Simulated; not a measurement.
**Sm₂I polymorphs, one row open**

Theory: DFT PBE, scalar-relativistic, plane waves, PAW, and for the lanthanide a 4f-in-core norm-conserving potential. All cells share a 690 eV cutoff and Γ-centred k meshes spaced at most about 0.3 Å⁻¹ (about 0.25 or finer for metals, 2π included). No spin polarisation.

Temperature and zero-point effects are left out. Rows are sorted by volume; energies count from the lowest form computed. Coordination counts I atoms around Sm (those within 1.25 times the shortest such distance or 1.15 times the sum of covalent radii, 1.27 where that leaves under three).

```tsv
row	form	source	atoms	coordination	V (Å³/atom)	gap on mesh (eV)	ΔE (meV/atom)
1	P6/mmm	invented	3	Sm 6	32.0	0	?
2	anti-fluorite type, Fm-3m	invented	3	Sm 4	33.0	0	424
3	anti-cadmium chloride type, R-3m	invented	3	Sm 3	33.3	0	6
4	R-3m	invented	3	Sm 3	33.6	0	254
5	anti-cadmium iodide type, P-3m1	invented	3	Sm 3	33.8	0	0
```

The cell of row 1:

```xyz
3
Lattice="5.6204 0.0000 0.0000 -2.8102 4.8674 0.0000 0.0000 0.0000 3.5083" Properties=species:S:1:pos:R:3 pbc="T T T"
Sm    0.0000    3.2450    1.7542
Sm    2.8102    1.6225    1.7542
I     0.0000    0.0000    0.0000
```

Question: Estimate the missing energy, and say where the row ranks.

Answer: 0.75 eV/atom, which puts it above row 2, the highest in the table. Counting I atoms around Sm, row 1 has Sm 6 and the lowest form (row 5) has Sm 3.

An observed structure of this formula, if there is one, may be missing.

These runs have no spin–orbit coupling, which can matter for I. In P-3m1, R-3m at 33.3 Å³/atom, R-3m at 33.6 Å³/atom, Fm-3m, P6/mmm an odd number of valence electrons (the lanthanide is held trivalent, its 4f shell in the core) allows no gap without spin; another valence of the lanthanide, a larger cell or a magnetic state could open one. Cells relaxed within their symmetry can be saddle points. Some structure types and database cells were kept out of the candidates from the start, so a known form may be missing.

The lanthanide is trivalent by construction, without f bands, f moments or other valences.
